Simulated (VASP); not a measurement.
Set up this calculation in VASP 6.6.1, as the native input.

| Item | Value |
| --- | --- |
| Task | relaxation of cell and atoms |
| Functional | PBE |
| Potentials or basis | VASP PAW PBE potentials, release 64 (Ge_d, Pd) |
| Cutoff | 520 eV |
| k mesh | 7 × 7 × 7 |
| Occupations | gaussian, width 0.15 eV |
| Spin | no spin polarisation |
| Further INCAR settings | PREC = Normal; ALGO = Fast; EDIFF = 0.0001; IBRION = 2; EDIFFG = -0.08; NSW = 24; ISIF = 3 |

The structure of GePd lies in POSCAR:

```
GePd
1.0
    0.0000000000      2.6303331200      2.8276082700
    2.5906915600      0.0000000000      2.8276082700
    2.5906915600      2.6303331200      0.0000000000
Ge Pd
1 1
Direct
    0.5000000000      0.5000000000      0.5000000000
    0.0000000000      0.0000000000      0.0000000000
```

The cell was built by a generator and needn't be a form met in nature.

The input as run:

INCAR

```
SYSTEM = GePd
ALGO = Fast
EDIFF = 1E-4
EDIFFG = -0.08
ENCUT = 520
GGA = PE
IBRION = 2
ISIF = 3
ISMEAR = 0
LASPH = .True.
LCHARG = .False.
LREAL = .False.
LWAVE = .False.
NELM = 60
NSW = 24
PREC = Normal
SIGMA = 0.15
```

KPOINTS

```
k-points
0
Gamma
  7 7 7
  0 0 0
```

Potentials or basis: VASP PAW PBE potentials, release 64 (Ge_d, Pd).

Command:

```console
$ cat potpaw_PBE.64/Ge_d/POTCAR potpaw_PBE.64/Pd/POTCAR > POTCAR
$ mpirun -np 1 vasp_std > vasp.out
```

Results of the run:

The relaxed volume is 17.62 Å³/atom, the relaxed cell is a = 3.677 Å, b = 3.692 Å, c = 3.671 Å, α = 59.93°, β = 60.32°, γ = 59.75° and the space group after relaxing (to 0.05 Å) is I4/mmm (No. 139). The energy gained by relaxing is 45.1 meV/atom, the ionic steps are 8 and the pressure after relaxing is 0.1 GPa. The band gap on the k mesh is none (metal or under the smearing width).

Run time: 95 s on 1 thread of Intel(R) Xeon(R) Platinum 8375C CPU @ 2.90GHz (Ice Lake), with other jobs on the host, peak memory 0.17 GiB.
